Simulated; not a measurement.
Al₃BSb₄ as one 8-atom ordering (R3m) on the zincblende lattice: a relaxation of cell and atoms in a plane-wave code (r2SCAN). It starts from the PBE minimum.

```yaml
crystal:
  lattice:
    - [2.1210713978, 1.2246011425, 13.9983396217]
    - [-2.1210713978, 1.2246011425, 13.9983396217]
    - [0.0, -2.449202285, 13.9983396217]
  atoms:
    - { symbol: B, position: [1.001099212, 0.001099212, 0.001099212] }
    - { symbol: Al, position: [0.2541781407, 0.2541781407, 0.2541781407] }
    - { symbol: Al, position: [0.5001972942, 0.5001972942, 0.5001972942] }
    - { symbol: Al, position: [0.7462116312, 0.7462116312, 0.7462116312] }
    - { symbol: Sb, position: [0.3184119421, 0.3184119421, 0.3184119421] }
    - { symbol: Sb, position: [0.5639886346, 0.5639886346, 0.5639886346] }
    - { symbol: Sb, position: [0.8100061367, 0.8100061367, 0.8100061367] }
    - { symbol: Sb, position: [0.0559070086, 0.0559070086, 0.0559070086] }
kpoints:
  mp_grid: { grid: [6, 6, 6] }
hamiltonian:
  xc: r2scan
scf:
  occupations: { method: fermi_dirac, width: 0.02 }
relax:
  f_tol: 0.005
  cell: {}
```

The trajectory has 7 recorded frames, each with positions in Å and forces in eV/Å. The last, and any step after a large change of cell, is solved on a basis re-selected at its cell; pressure is positive in compression.

Step 1: energy 0.0 meV/atom from step 1, largest force component 0.120 eV/Å, pressure -1.18 GPa
```xyz
8
Lattice="2.1211 1.2246 13.9983 -2.1211 1.2246 13.9983 0.0000 -2.4492 13.9983" Properties=species:S:1:pos:R:3:forces:R:3 pbc="T T T"
B     2.1211    1.2246   14.0445    0.0000    0.0000    0.0688
Al    0.0000    0.0000   10.6742    0.0000    0.0000   -0.0248
Al    0.0000    0.0000   21.0058    0.0000    0.0000   -0.0257
Al    0.0000    0.0000   31.3372    0.0000    0.0000   -0.0341
Sb    0.0000    0.0000   13.3717    0.0000    0.0000   -0.1205
Sb    0.0000    0.0000   23.6847    0.0000    0.0000    0.0260
Sb    0.0000    0.0000   34.0162    0.0000    0.0000    0.0269
Sb    0.0000    0.0000    2.3478    0.0000    0.0000    0.0834
```

Step 2: energy -0.2 meV/atom from step 1, largest force component 0.356 eV/Å, pressure +0.92 GPa
```xyz
8
Lattice="2.0972 1.2108 13.8381 -2.0972 1.2108 13.8381 0.0000 -2.4216 13.8381" Properties=species:S:1:pos:R:3:forces:R:3 pbc="T T T"
B     2.0972    1.2108   13.9031    0.0000    0.0000   -0.1459
Al    0.0000    0.0000   10.5263    0.0000    0.0000   -0.0309
Al    0.0000    0.0000   20.7623    0.0000    0.0000   -0.0231
Al    0.0000    0.0000   30.9969    0.0000    0.0000   -0.0317
Sb    0.0000    0.0000   13.1772    0.0000    0.0000    0.3556
Sb    0.0000    0.0000   23.4009    0.0000    0.0000    0.0216
Sb    0.0000    0.0000   33.6358    0.0000    0.0000    0.0152
Sb    0.0000    0.0000    2.3568    0.0000    0.0000   -0.1608
```

Step 3: energy -1.3 meV/atom from step 1, largest force component 0.258 eV/Å, pressure +0.38 GPa
```xyz
8
Lattice="2.1051 1.2154 13.8474 -2.1051 1.2154 13.8474 0.0000 -2.4308 13.8474" Properties=species:S:1:pos:R:3:forces:R:3 pbc="T T T"
B     2.1051    1.2154   13.8855    0.0000    0.0000    0.0625
Al    0.0000    0.0000   10.5666    0.0000    0.0000    0.0043
Al    0.0000    0.0000   20.7776    0.0000    0.0000    0.0175
Al    0.0000    0.0000   30.9886    0.0000    0.0000    0.0491
Sb    0.0000    0.0000   13.2416    0.0000    0.0000   -0.2581
Sb    0.0000    0.0000   23.4362    0.0000    0.0000   -0.0178
Sb    0.0000    0.0000   33.6471    0.0000    0.0000   -0.0122
Sb    0.0000    0.0000    2.3162    0.0000    0.0000    0.1548
```

Step 4: energy -2.2 meV/atom from step 1, largest force component 0.011 eV/Å, pressure 0.00 GPa
```xyz
8
Lattice="2.1078 1.2170 13.8945 -2.1078 1.2170 13.8945 0.0000 -2.4339 13.8945" Properties=species:S:1:pos:R:3:forces:R:3 pbc="T T T"
B     2.1078    1.2170   13.9446    0.0000    0.0000    0.0109
Al    0.0000    0.0000   10.5872    0.0000    0.0000   -0.0098
Al    0.0000    0.0000   20.8477    0.0000    0.0000   -0.0062
Al    0.0000    0.0000   31.1081    0.0000    0.0000   -0.0042
Sb    0.0000    0.0000   13.2620    0.0000    0.0000   -0.0068
Sb    0.0000    0.0000   23.5066    0.0000    0.0000    0.0055
Sb    0.0000    0.0000   33.7666    0.0000    0.0000    0.0090
Sb    0.0000    0.0000    2.3427    0.0000    0.0000    0.0016
```

Step 5: energy -2.2 meV/atom from step 1, largest force component 0.007 eV/Å, pressure 0.00 GPa
```xyz
8
Lattice="2.1072 1.2166 13.9032 -2.1072 1.2166 13.9032 0.0000 -2.4332 13.9032" Properties=species:S:1:pos:R:3:forces:R:3 pbc="T T T"
B     2.1072    1.2166   13.9551    0.0000    0.0000   -0.0030
Al    0.0000    0.0000   10.5927    0.0000    0.0000    0.0012
Al    0.0000    0.0000   20.8609    0.0000    0.0000   -0.0009
Al    0.0000    0.0000   31.1284    0.0000    0.0000   -0.0029
Sb    0.0000    0.0000   13.2693    0.0000    0.0000   -0.0010
Sb    0.0000    0.0000   23.5208    0.0000    0.0000   -0.0001
Sb    0.0000    0.0000   33.7884    0.0000    0.0000   -0.0009
Sb    0.0000    0.0000    2.3440    0.0000    0.0000    0.0075
```

Step 6: energy -2.2 meV/atom from step 1, largest force component 0.001 eV/Å, pressure 0.00 GPa
```xyz
8
Lattice="2.1075 1.2168 13.8991 -2.1075 1.2168 13.8991 0.0000 -2.4336 13.8991" Properties=species:S:1:pos:R:3:forces:R:3 pbc="T T T"
B     2.1075    1.2168   13.9511    0.0000    0.0000   -0.0001
Al    0.0000    0.0000   10.5892    0.0000    0.0000    0.0008
Al    0.0000    0.0000   20.8542    0.0000    0.0000    0.0002
Al    0.0000    0.0000   31.1190    0.0000    0.0000    0.0001
Sb    0.0000    0.0000   13.2655    0.0000    0.0000   -0.0003
Sb    0.0000    0.0000   23.5140    0.0000    0.0000    0.0001
Sb    0.0000    0.0000   33.7786    0.0000    0.0000   -0.0001
Sb    0.0000    0.0000    2.3443    0.0000    0.0000   -0.0008
```

Step 7: energy -2.2 meV/atom from step 1, largest force component 0.001 eV/Å, pressure 0.00 GPa
```xyz
8
Lattice="2.1075 1.2168 13.8991 -2.1075 1.2168 13.8991 0.0000 -2.4336 13.8991" Properties=species:S:1:pos:R:3:forces:R:3 pbc="T T T"
B     2.1075    1.2168   13.9511    0.0000    0.0000   -0.0001
Al    0.0000    0.0000   10.5892    0.0000    0.0000    0.0008
Al    0.0000    0.0000   20.8542    0.0000    0.0000    0.0002
Al    0.0000    0.0000   31.1190    0.0000    0.0000    0.0001
Sb    0.0000    0.0000   13.2655    0.0000    0.0000   -0.0003
Sb    0.0000    0.0000   23.5140    0.0000    0.0000    0.0001
Sb    0.0000    0.0000   33.7786    0.0000    0.0000   -0.0001
Sb    0.0000    0.0000    2.3443    0.0000    0.0000   -0.0007
```

In 6 steps the volume changed by -2.0 %; between the first SCF and the last, each on a basis chosen for its cell, the energy fell by 2.2 meV an atom. Final cell: the symmetry is R3m (No. 160, trigonal); conventional cell a = 4.215 Å, c = 41.697 Å, 26.73 Å³ an atom. B is surrounded by 4 Sb at 2.29–2.53 Å; Al is surrounded by 4 Sb at 2.62–2.68 Å; Al is surrounded by 4 Sb at 2.62–2.66 Å; Sb is surrounded by 3 B at 2.53 Å and 1 Al at 2.68 Å; Sb is surrounded by 4 Al at 2.62–2.66 Å; Sb is surrounded by 1 B at 2.29 Å and 3 Al at 2.62 Å.

Run as `dft run input.yaml --threads 4 --pin off --max-ram 6451MiB --backend cpu --events-out ev --progress --plain --runs-dir out`. Wall time 73 s on 4 threads of Intel(R) Xeon(R) Platinum 8488C (Sapphire Rapids), on a shared host, load about 0.5 per core; peak host memory 1.1 GiB.

Spin-unpolarised throughout. Whether this structure exists isn't addressed.
